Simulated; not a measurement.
The cell below belongs to a search over invented structures; it isn't taken from experiment.

Input and command of a plane-wave DFT calculation:

```yaml
crystal:
  lattice:
    - [-3.6716968696, 0.0, 0.0]
    - [0.0, 0.0, -5.7701120687]
    - [0.0, -7.3433937393, 0.0]
  atoms:
    - { symbol: Fe, position: [1.0, 1.0, 0.5], spin: 0.91 }
    - { symbol: Fe, position: [1.0, 1.0, 1.0], spin: 0.91 }
    - { symbol: Fe, position: [0.5, 1.0, 0.75], spin: 0.91 }
    - { symbol: Fe, position: [0.5, 1.0, 0.25], spin: 0.91 }
    - { symbol: Fe, position: [0.5, 0.3149290127, 1.0], spin: 2.72 }
    - { symbol: Fe, position: [0.5, 0.3149290127, 0.5], spin: 2.72 }
    - { symbol: Fe, position: [1.0, 0.6850709873, 0.75], spin: 2.72 }
    - { symbol: Fe, position: [1.0, 0.6850709873, 0.25], spin: 2.72 }
    - { symbol: As, position: [0.5, 0.7350135593, 1.0] }
    - { symbol: As, position: [0.5, 0.7350135593, 0.5] }
    - { symbol: As, position: [1.0, 0.2649864407, 0.75] }
    - { symbol: As, position: [1.0, 0.2649864407, 0.25] }
basis:
  ecutwfc: 420
kpoints:
  mp_grid: { grid: [6, 4, 4] }
hamiltonian:
  xc: pbe
scf:
  occupations: { method: gaussian, width: 0.2 }
  lower_state_search: "off"
output:
  forces: true
  stress: true
  eigenvalues: true
  populations: true
magnetization:
  spin_polarized: true
```

```bash
dft run input.yaml --threads 1 --pin off --max-ram 2560MiB --backend cpu --events-out ev --progress --plain --runs-dir out
```

Processor: Intel(R) Xeon(R) Processor @ 2.70GHz, 1 thread, on a host shared with other jobs.

Problem. How long does it run, and how much memory does it take?

Solution. About 3.3 min, peak memory 1.2 GiB. It solves 122 bands at 36 k points (after reduction by symmetry) with about 3039 plane waves, in 21 SCF iterations.
